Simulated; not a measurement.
Level of theory: DFT PBE, scalar-relativistic, plane waves, PAW. All cells share a 420 eV cutoff and Γ-centred k meshes spaced about 0.3 Å⁻¹ or finer (0.25 for metals, 2π included). No spin polarisation in the final relaxations.

All energies are static (0 K, no zero-point motion). All come from trial cells, and lower structures may exist.

Problem. Which of these relaxed structures of TiSnS4 is the lowest in energy?
A.

```cif
data_structure
_symmetry_space_group_name_H-M 'P2/m'
_symmetry_Int_Tables_number 10
_cell_length_a 6.3082
_cell_length_b 3.5543
_cell_length_c 6.7473
_cell_angle_alpha 90.000
_cell_angle_beta 91.696
_cell_angle_gamma 90.000
_cell_volume 151.22
loop_
_atom_site_label
_atom_site_type_symbol
_atom_site_symmetry_multiplicity
_atom_site_Wyckoff_symbol
_atom_site_fract_x
_atom_site_fract_y
_atom_site_fract_z
_atom_site_occupancy
Ti1 Ti 1 a 0.00000 0.00000 0.00000 1
Sn1 Sn 1 e 0.50000 0.50000 0.00000 1
S1 S 2 m 0.31559 0.00000 0.78501 1
S2 S 2 n 0.15519 0.50000 0.20902 1
```

B.

```cif
data_structure
_symmetry_space_group_name_H-M 'P-3m1'
_symmetry_Int_Tables_number 164
_cell_length_a 3.5738
_cell_length_b 3.5738
_cell_length_c 13.4931
_cell_angle_alpha 90.000
_cell_angle_beta 90.000
_cell_angle_gamma 120.000
_cell_volume 149.25
loop_
_atom_site_label
_atom_site_type_symbol
_atom_site_symmetry_multiplicity
_atom_site_Wyckoff_symbol
_atom_site_fract_x
_atom_site_fract_y
_atom_site_fract_z
_atom_site_occupancy
Ti1 Ti 1 a 0.00000 0.00000 0.00000 1
Sn1 Sn 1 b 0.00000 0.00000 0.50000 1
S1 S 2 d 0.33333 0.66667 0.10014 1
S2 S 2 d 0.66667 0.33333 0.38720 1
```

C.

```cif
data_structure
_symmetry_space_group_name_H-M 'Cmmm'
_symmetry_Int_Tables_number 65
_cell_length_a 8.3970
_cell_length_b 8.5225
_cell_length_c 3.6762
_cell_angle_alpha 90.000
_cell_angle_beta 90.000
_cell_angle_gamma 90.000
_cell_volume 263.08
loop_
_atom_site_label
_atom_site_type_symbol
_atom_site_symmetry_multiplicity
_atom_site_Wyckoff_symbol
_atom_site_fract_x
_atom_site_fract_y
_atom_site_fract_z
_atom_site_occupancy
Ti1 Ti 2 c 0.50000 0.00000 0.50000 1
Sn1 Sn 2 a 0.00000 0.00000 0.00000 1
S1 S 4 i 0.50000 0.81586 0.00000 1
S2 S 4 h 0.20420 0.00000 0.50000 1
```

Solution. B. It has Ti and Sn ordered on cadmium iodide sites, space group P-3m1 (No. 164); the next, A, with Ti and Sn ordered on cadmium iodide sites, space group P2/m (No. 10), lies 40 meV/atom higher. Counting S atoms around Sn and Ti (those within 1.25 times the shortest such distance or 1.15 times the sum of covalent radii), the lowest and the next both have Ti 6, Sn 6.

Weakly bound directions are ill-defined at this level, which has no dispersion term (P-3m1, P2/m), and this can change margins and order among such cells. The P-3m1 cell has imaginary phonons, to 108i cm⁻¹. Without a clear test, and held by symmetry: P2/m and Cmmm. Some structure types and database cells were kept out of the candidates from the start, so a known form may be missing.

Cost: 6 of the runs behind this (PBE cell relaxation; inputs of 6 atoms) took 18 s to 2 min of wall time each (median 50 s), on one thread of Intel Xeon Platinum 8488C (Sapphire Rapids). Launch command: `dft run input.yaml --threads 1 --pin off --max-ram 2560MiB --backend cpu --events-out ev --progress --plain --runs-dir out`. The hosts were shared with other jobs. The program was a development build.
